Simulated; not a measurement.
Relaxation: Ba2NiWO6

Run with:

```bash
dft run input.yaml --threads 2 --pin off --max-ram 4096MiB --backend cpu --events-out ev --progress --plain --runs-dir out
```

Input:

```yaml
crystal:
  lattice:
    - [5.91628, 0.0, 0.0]
    - [3.304163, 4.833271, 0.0]
    - [0.0, 0.0, 12.058318]
  atoms:
    - { symbol: O, position: [0.868354, 0.339448, 0.140309] }
    - { symbol: O, position: [0.33174, 0.861698, 0.149695] }
    - { symbol: O, position: [0.536179, 0.02813, 0.353069] }
    - { symbol: O, position: [0.08361, 0.486743, 0.353483] }
    - { symbol: O, position: [0.500178, 0.505686, 0.363766] }
    - { symbol: O, position: [0.876418, 0.899459, 0.145893] }
    - { symbol: W, position: [0.012411, 0.057308, 0.038971], spin: -1.0 }
    - { symbol: Ba, position: [0.337845, 0.390867, 0.150004] }
    - { symbol: Ba, position: [0.02434, 0.023372, 0.346085] }
    - { symbol: Ni, position: [0.703387, 0.696712, 0.236076], spin: 2.0 }
kpoints:
  mp_grid: { grid: [4, 4, 1], shift: [0.5, 0.5, 0.0] }
magnetization:
  spin_polarized: true
scf:
  occupations: { method: gaussian, width: 0.0183 }
  lower_state_search: "off"
hamiltonian:
  pseudopotentials: { kind: paw }
  xc: r2scan
basis:
  ecutwfc: 500
  fft_grid_basis: typed
relax:
  max_steps: 60
  f_tol: 0.03
output:
  forces: true
  stress: true
  eigenvalues: true
  populations: true
  elf: true
  write_potential: true
  volumetric_format: npy
  dos:
    e_range: [-12, 8]
    de: 0.05
    projected: { site_lists: { Ba: [Ba], Ni: [Ni], O: [O], W: [W] } }
    method: { smearing: { sigma: 0.1, scheme: gaussian } }
  bader: false
checkpoint:
  read: saved_state
```

Origin of the cell: a slab in vacuum, so it need not be a known compound.

The saved state is a converged single point of the same cell. Its moments changed on the way.

Steps:

| step | ΔF (meV/atom) | max force component (eV/Å) | SCF iterations | step was |
| --- | --- | --- | --- | --- |
| 1 | 0.0 | 7.858 | 20 | accepted |
| 2 | -253.8 | 6.198 | 14 | accepted |
| 3 | -462.5 | 3.853 | 27 | accepted |
| 4 | -597.6 | 2.539 | 16 | accepted |
| 5 | -705.2 | 2.385 | 59 | accepted |
| 6 | -787.2 | 2.037 | 30 | accepted |
| 7 | -816.8 | 0.867 | 10 | accepted |
| 8 | -820.4 | 0.323 | 15 | accepted |
| 9 | -822.8 | 0.262 | 14 | accepted |
| 10 | -823.6 | 0.204 | 14 | accepted |
| 11 | -824.2 | 0.113 | 14 | accepted |
| 12 | -824.4 | 0.098 | 13 | accepted |
| 13 | -824.7 | 0.035 | 13 | accepted |
| 14 | -824.7 | 0.021 | 20 | accepted |

Step 1, with forces in eV/Å:

```xyz
10
Lattice="5.916 0.000 0.000 3.304 4.833 0.000 0.000 0.000 12.058" Properties=species:S:1:pos:R:3:forces:R:3 pbc="T T T" step=1
O     6.259    1.641    1.692    0.255    1.014   -2.516
O     4.810    4.165    1.805   -0.245    0.138   -2.570
O     3.265    0.136    4.257   -0.213   -1.217   -1.316
O     2.103    2.353    4.262   -0.793    0.362   -1.574
O     4.630    2.444    4.386    0.572    0.224   -0.981
O     8.157    4.347    1.759   -0.240   -0.379   -2.431
W     0.263    0.277    0.470    0.435   -0.493    7.858
Ba    3.290    1.889    1.809    0.164   -0.693    1.812
Ba    0.221    0.113    4.173    0.065    0.024    0.708
Ni    6.463    3.367    2.847    0.000    1.021    1.010
```

Step 2, with forces in eV/Å:

```xyz
10
Lattice="5.916 0.000 0.000 3.304 4.833 0.000 0.000 0.000 12.058" Properties=species:S:1:pos:R:3:forces:R:3 pbc="T T T" step=2
O     6.273    1.763    1.638    0.339    0.082   -1.952
O     4.851    4.128    1.746   -0.713    1.177   -2.391
O     3.252    0.107    4.211   -0.222   -1.355   -1.583
O     2.064    2.368    4.168   -0.907    0.502   -1.785
O     4.664    2.458    4.319    0.892    0.528   -0.930
O     8.092    4.297    1.699    0.676    0.425   -2.492
W     0.281    0.253    0.664   -0.130   -1.324    6.198
Ba    3.303    1.840    1.936   -0.038   -0.490    2.019
Ba    0.225    0.114    4.217    0.039   -0.022    1.250
Ni    6.457    3.405    2.862    0.063    0.477    1.667
```

Step 3, with forces in eV/Å:

```xyz
10
Lattice="5.916 0.000 0.000 3.304 4.833 0.000 0.000 0.000 12.058" Properties=species:S:1:pos:R:3:forces:R:3 pbc="T T T" step=3
O     6.288    1.826    1.586    0.190    0.037   -1.549
O     4.867    4.133    1.680    0.847    0.048   -1.447
O     3.241    0.058    4.143   -0.131   -1.187   -1.206
O     2.021    2.389    4.069   -0.941    0.564   -1.293
O     4.717    2.492    4.267    0.848    0.483   -0.821
O     8.068    4.277    1.625   -0.337    0.069   -1.737
W     0.285    0.204    0.853   -0.511    0.166    3.852
Ba    3.297    1.817    2.059    0.026   -0.422    1.208
Ba    0.227    0.112    4.306    0.058    0.079    1.186
Ni    6.451    3.424    2.874   -0.049    0.162    1.800
```

Step 5, with forces in eV/Å:

```xyz
10
Lattice="5.916 0.000 0.000 3.304 4.833 0.000 0.000 0.000 12.058" Properties=species:S:1:pos:R:3:forces:R:3 pbc="T T T" step=5
O     6.306    1.929    1.497    0.009   -0.456   -0.098
O     5.039    4.103    1.513   -1.248    1.063   -0.514
O     3.203   -0.049    4.028   -0.314   -0.198   -0.470
O     1.842    2.439    3.927   -1.213    0.521   -0.305
O     4.911    2.595    4.113    0.676    0.412   -1.113
O     7.922    4.222    1.457    1.363    0.695   -0.538
W     0.267    0.216    1.086    0.205   -1.107    1.015
Ba    3.303    1.751    2.232    0.554    0.230   -0.263
Ba    0.251    0.133    4.617    0.175    0.073   -0.098
Ni    6.416    3.394    2.989   -0.208   -1.232    2.385
```

Step 6, with forces in eV/Å:

```xyz
10
Lattice="5.916 0.000 0.000 3.304 4.833 0.000 0.000 0.000 12.058" Properties=species:S:1:pos:R:3:forces:R:3 pbc="T T T" step=6
O     6.314    1.939    1.517    0.016   -0.589    0.232
O     5.090    4.095    1.483   -1.628    1.319    0.025
O     3.145   -0.088    3.991    0.129    1.413    1.173
O     1.705    2.473    3.888    0.110   -0.188    1.199
O     5.021    2.654    3.963   -0.380   -0.347    0.563
O     7.914    4.198    1.407    1.458    0.826   -0.010
W     0.281    0.213    1.180    0.412   -1.531    0.059
Ba    3.339    1.768    2.277    0.029   -0.237   -0.908
Ba    0.284    0.149    4.639    0.277    0.144   -0.295
Ni    6.369    3.332    3.118   -0.424   -0.811   -2.037
```

Step 7, with forces in eV/Å:

```xyz
10
Lattice="5.916 0.000 0.000 3.304 4.833 0.000 0.000 0.000 12.058" Properties=species:S:1:pos:R:3:forces:R:3 pbc="T T T" step=7
O     6.325    1.909    1.529    0.010    0.370    0.107
O     5.080    4.125    1.542   -0.142    0.337   -0.009
O     3.116   -0.050    4.022   -0.017    0.101    0.086
O     1.693    2.463    3.920   -0.390    0.177    0.367
O     4.965    2.631    3.955    0.254    0.004   -0.103
O     7.996    4.203    1.468    0.190    0.207   -0.171
W     0.314    0.204    1.138   -0.043   -0.867    0.114
Ba    3.292    1.731    2.192    0.177   -0.011   -0.107
Ba    0.333    0.184    4.608    0.182    0.073   -0.134
Ni    6.347    3.332    3.088   -0.222   -0.391   -0.150
```

Step 8, with forces in eV/Å:

```xyz
10
Lattice="5.916 0.000 0.000 3.304 4.833 0.000 0.000 0.000 12.058" Properties=species:S:1:pos:R:3:forces:R:3 pbc="T T T" step=8
O     6.294    1.907    1.581   -0.029   -0.119   -0.212
O     5.098    4.152    1.608   -0.170    0.089   -0.198
O     3.074   -0.063    3.967   -0.067    0.053    0.049
O     1.647    2.489    3.922    0.012   -0.094    0.160
O     4.968    2.608    3.935   -0.102   -0.102    0.061
O     7.996    4.187    1.434    0.219    0.162   -0.225
W     0.320    0.194    1.178   -0.130   -0.278    0.017
Ba    3.307    1.739    2.180   -0.003   -0.091    0.218
Ba    0.447    0.216    4.627    0.098    0.056   -0.094
Ni    6.310    3.303    3.028    0.172    0.323    0.226
```

Step 9, with forces in eV/Å:

```xyz
10
Lattice="5.916 0.000 0.000 3.304 4.833 0.000 0.000 0.000 12.058" Properties=species:S:1:pos:R:3:forces:R:3 pbc="T T T" step=9
O     6.297    1.900    1.566   -0.002   -0.076    0.021
O     5.100    4.154    1.598    0.150   -0.131    0.086
O     3.059   -0.059    4.007    0.013   -0.052   -0.122
O     1.636    2.498    3.976   -0.003    0.067   -0.121
O     4.966    2.601    3.955    0.040    0.012   -0.073
O     8.000    4.187    1.327    0.070    0.036    0.007
W     0.331    0.188    1.144   -0.260    0.121   -0.138
Ba    3.294    1.724    2.233    0.124    0.063   -0.097
Ba    0.467    0.226    4.599   -0.067   -0.016    0.175
Ni    6.312    3.313    3.056   -0.065   -0.025    0.262
```

Step 10, with forces in eV/Å:

```xyz
10
Lattice="5.916 0.000 0.000 3.304 4.833 0.000 0.000 0.000 12.058" Properties=species:S:1:pos:R:3:forces:R:3 pbc="T T T" step=10
O     6.327    1.901    1.588   -0.045   -0.037    0.058
O     5.087    4.126    1.616    0.093   -0.109    0.102
O     3.041   -0.055    4.002    0.019   -0.097   -0.066
O     1.646    2.507    3.981   -0.095    0.136   -0.111
O     4.962    2.582    3.975    0.010   -0.006   -0.015
O     7.997    4.219    1.238    0.052   -0.012    0.040
W     0.343    0.196    1.139   -0.144    0.083   -0.178
Ba    3.307    1.728    2.229    0.021    0.059   -0.114
Ba    0.453    0.224    4.618   -0.012    0.005    0.079
Ni    6.298    3.304    3.075    0.101   -0.021    0.204
```

Step 12, with forces in eV/Å:

```xyz
10
Lattice="5.916 0.000 0.000 3.304 4.833 0.000 0.000 0.000 12.058" Properties=species:S:1:pos:R:3:forces:R:3 pbc="T T T" step=12
O     6.336    1.885    1.625   -0.055   -0.016    0.015
O     5.062    4.086    1.644   -0.088    0.049   -0.028
O     3.030   -0.044    3.990    0.002   -0.009    0.029
O     1.667    2.541    3.978   -0.010    0.039    0.020
O     4.962    2.563    4.005   -0.028   -0.025    0.014
O     7.997    4.229    1.153    0.033    0.013   -0.017
W     0.349    0.193    1.127    0.097   -0.038    0.001
Ba    3.319    1.742    2.204   -0.055   -0.032    0.013
Ba    0.453    0.239    4.629    0.006   -0.016    0.006
Ni    6.286    3.298    3.106    0.098    0.035   -0.054
```

Step 13, with forces in eV/Å:

```xyz
10
Lattice="5.916 0.000 0.000 3.304 4.833 0.000 0.000 0.000 12.058" Properties=species:S:1:pos:R:3:forces:R:3 pbc="T T T" step=13
O     6.314    1.881    1.644   -0.008    0.005    0.018
O     5.068    4.097    1.650   -0.008   -0.013    0.003
O     3.036   -0.044    4.001   -0.004   -0.016   -0.025
O     1.672    2.553    3.988   -0.011   -0.003   -0.034
O     4.958    2.565    4.011    0.002    0.001   -0.020
O     8.011    4.219    1.102    0.019    0.002   -0.009
W     0.355    0.195    1.119    0.001    0.003    0.004
Ba    3.316    1.737    2.205   -0.014    0.004    0.013
Ba    0.446    0.230    4.626    0.006   -0.004    0.016
Ni    6.287    3.299    3.114    0.018    0.020    0.035
```

Step 14, with forces in eV/Å:

```xyz
10
Lattice="5.916 0.000 0.000 3.304 4.833 0.000 0.000 0.000 12.058" Properties=species:S:1:pos:R:3:forces:R:3 pbc="T T T" step=14
O     6.313    1.876    1.667   -0.002    0.004    0.007
O     5.064    4.088    1.655    0.001   -0.002    0.002
O     3.031   -0.041    4.001    0.002   -0.004   -0.003
O     1.678    2.561    3.990   -0.010    0.000    0.004
O     4.952    2.565    4.016    0.021    0.001    0.004
O     8.018    4.223    1.055    0.007    0.002   -0.001
W     0.360    0.196    1.119   -0.003    0.000   -0.006
Ba    3.315    1.738    2.204    0.003    0.001    0.001
Ba    0.448    0.228    4.632   -0.003    0.002   -0.009
Ni    6.284    3.298    3.123   -0.017   -0.004    0.001
```

```
Free energy lowered by  : 824.7 meV/atom
Final pressure          : 0.49 GPa
Relaxation steps listed : 14
Gap on the mesh         : 0.62 eV
```

Caveats: a starting moment was lost; no dipole correction across the slab; no spin-orbit coupling, though heavy elements are present; stress and pressure are means over slab and vacuum; the SCF threshold is looser than advised for a stress; the exchange-correlation potential is rough where the density is thin; the given cell is far from equilibrium, with atoms too close or a volume far off.

Time: 32 min on 2 threads of Intel(R) Xeon(R) 6975P-C (Granite Rapids) (shared host), peak memory 1.7 GiB, from a saved density.
